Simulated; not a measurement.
Input, command and steps of a relaxation.

```yaml
crystal:
  lattice:
    - [0.0, 2.8626260083, 2.8626260083]
    - [2.8626260083, 0.0, 2.8626260083]
    - [2.8626260083, 2.8626260083, 0.0]
  atoms:
    - { symbol: Ge, position: [0.0, 0.0, 0.0] }
    - { symbol: F, position: [0.25, 0.25, 0.25] }
    - { symbol: F, position: [0.75, 0.75, 0.75] }
basis:
  ecutwfc: 420
kpoints:
  mp_grid: { grid: [6, 6, 6] }
hamiltonian:
  xc: pbe
scf:
  occupations: { method: gaussian, width: 0.1 }
  lower_state_search: "off"
output:
  forces: true
  stress: true
  eigenvalues: true
relax:
  adjacent_minimum: "off"
  f_tol: 0.04
  max_steps: 70
  cell: { stress_tol: 0.4 }
```

```bash
dft run input.yaml --threads 1 --pin off --max-ram 2560MiB --backend cpu --events-out ev --progress --plain --runs-dir out
```

The calculation used DFT PBE, scalar-relativistic, plane waves, PAW.

Of 6 frames 6 are shown, positions in Å and forces in eV/Å; the SCF threshold varies from step to step. Steps run on the plane waves of an earlier cell, with a Pulay correction in the pressure. The basis is chosen afresh for the last frame, the zero of the energies, and at times for earlier ones too; energy and pressure step there, also at an unchanged geometry. Here that happened at step 4 (3 meV/atom, -0.4 GPa); the frames before carry an error of that size.

```xyz
3
Lattice="0.0000 2.8626 2.8626 2.8626 0.0000 2.8626 2.8626 2.8626 0.0000" Properties=species:S:1:pos:R:3:forces:R:3 pbc="T T T" step=1 free_energy_over_end_meV_per_atom=32.76 pressure_GPa=-6.56
Ge    0.0000    0.0000    0.0000    0.0000    0.0000    0.0000
F     1.4313    1.4313    1.4313    0.0000    0.0000    0.0000
F     4.2939    4.2939    4.2939    0.0000    0.0000    0.0000
3
Lattice="0.0000 2.7604 2.7604 2.7604 0.0000 2.7604 2.7604 2.7604 0.0000" Properties=species:S:1:pos:R:3:forces:R:3 pbc="T T T" step=2 free_energy_over_end_meV_per_atom=-2.31 pressure_GPa=1.41
Ge    0.0000    0.0000    0.0000    0.0000    0.0000    0.0000
F     1.3802    1.3802    1.3802    0.0000    0.0000    0.0000
F     4.1406    4.1406    4.1406    0.0000    0.0000    0.0000
3
Lattice="0.0000 2.7774 2.7774 2.7774 0.0000 2.7774 2.7774 2.7774 0.0000" Properties=species:S:1:pos:R:3:forces:R:3 pbc="T T T" step=3 free_energy_over_end_meV_per_atom=-2.35 pressure_GPa=-0.19
Ge    0.0000    0.0000    0.0000    0.0000    0.0000    0.0000
F     1.3887    1.3887    1.3887    0.0000    0.0000    0.0000
F     4.1661    4.1661    4.1661    0.0000    0.0000    0.0000
3
Lattice="0.0000 2.7774 2.7774 2.7774 0.0000 2.7774 2.7774 2.7774 0.0000" Properties=species:S:1:pos:R:3:forces:R:3 pbc="T T T" step=4 free_energy_over_end_meV_per_atom=0.16 pressure_GPa=-0.62
Ge    0.0000    0.0000    0.0000    0.0000    0.0000    0.0000
F     1.3887    1.3887    1.3887    0.0000    0.0000    0.0000
F     4.1661    4.1661    4.1661    0.0000    0.0000    0.0000
3
Lattice="0.0000 2.7708 2.7708 2.7708 0.0000 2.7708 2.7708 2.7708 0.0000" Properties=species:S:1:pos:R:3:forces:R:3 pbc="T T T" step=5 free_energy_over_end_meV_per_atom=-0.38 pressure_GPa=0.00
Ge    0.0000    0.0000    0.0000    0.0000    0.0000    0.0000
F     1.3854    1.3854    1.3854    0.0000    0.0000    0.0000
F     4.1562    4.1562    4.1562    0.0000    0.0000    0.0000
3
Lattice="0.0000 2.7708 2.7708 2.7708 0.0000 2.7708 2.7708 2.7708 0.0000" Properties=species:S:1:pos:R:3:forces:R:3 pbc="T T T" step=6 free_energy_over_end_meV_per_atom=0.00 pressure_GPa=-0.03
Ge    0.0000    0.0000    0.0000    0.0000    0.0000    0.0000
F     1.3854    1.3854    1.3854    0.0000    0.0000    0.0000
F     4.1562    4.1562    4.1562    0.0000    0.0000    0.0000
```

The start puts this composition into another compound's structure type, which needn't suit it. At the end the space group is Fm-3m (tolerance 0.05 Å).

It took 6 s on 1 thread of Intel(R) Xeon(R) Platinum 8375C CPU @ 2.90GHz (Ice Lake), with other jobs on the host, peak memory 0.36 GiB.

The k mesh is coarse.